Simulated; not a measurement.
Method: DFT PBE, scalar-relativistic, plane waves, PAW. All cells share a 420 eV cutoff and Γ-centred k meshes spaced at most about 0.3 Å⁻¹ (about 0.25 or finer for metals, 2π included). Spin is collinear.

These are static total energies at zero pressure.

Two relaxed structures of VGa₂S₄:

A. (parallel moments up to 1.4 μB)

Space group I4/mmm (No. 139). a = 6.960 Å, b = 6.960 Å, c = 10.198 Å, α = 90.00°, β = 90.00°, γ = 90.00°
```tsv
atom	site	symmetry	x	y	z
Ga	4c	mmm.	0.0000	0.5000	0.0000
V	2b	4/mmm	0.5000	0.5000	0.0000
S	8h	m.2m	0.2672	0.2672	0.0000
```

B. (parallel moments up to 2.2 μB)

Space group P-3m1 (No. 164). a = 3.724 Å, b = 3.724 Å, c = 13.000 Å, α = 90.00°, β = 90.00°, γ = 120.00°
| atom | site | symmetry | x | y | z |
| --- | --- | --- | --- | --- | --- |
| Ga | 2d | 3m. | 0.3333 | 0.6667 | 0.2679 |
| V | 1a | -3m. | 0.0000 | 0.0000 | 0.0000 |
| S | 2d | 3m. | 0.6667 | 0.3333 | 0.3445 |
| S | 2d | 3m. | 0.3333 | 0.6667 | 0.0945 |

Question: Which form is favoured at zero pressure, and by what margin per atom?

Answer: B is lower, by 0.48 eV/atom. A has space group I4/mmm (No. 139), 35.3 Å³/atom and no gap on its mesh; B has space group P-3m1 (No. 164), 22.3 Å³/atom and no gap. Counting S atoms around Ga and V (those within 1.25 times the shortest such distance or 1.15 times the sum of covalent radii), A has V 4, Ga 4 and B has V 6, Ga 4. In A, Ga has 4 S at 2.47 Å; around V lie 4 S at 2.29 Å; S is surrounded by 1 V at 2.29 Å and 2 Ga at 2.47 Å. In B, Ga is surrounded by 4 S at 2.25–2.37 Å; V has 6 S at 2.48 Å; S on its first site has 3 Ga at 2.37 Å; 1 more site not described. Both come from invented guesses. The two hold different spin states, and a Hubbard U can change their order.

No dispersion correction is applied, so the spacing and binding between layers, chains or molecules are poorly described (I4/mmm, P-3m1), and this can change margins and order among such cells. No Hubbard U is applied to the 3d shell of V. Another magnetic order may lie lower. Cells relaxed within their symmetry can be saddle points.
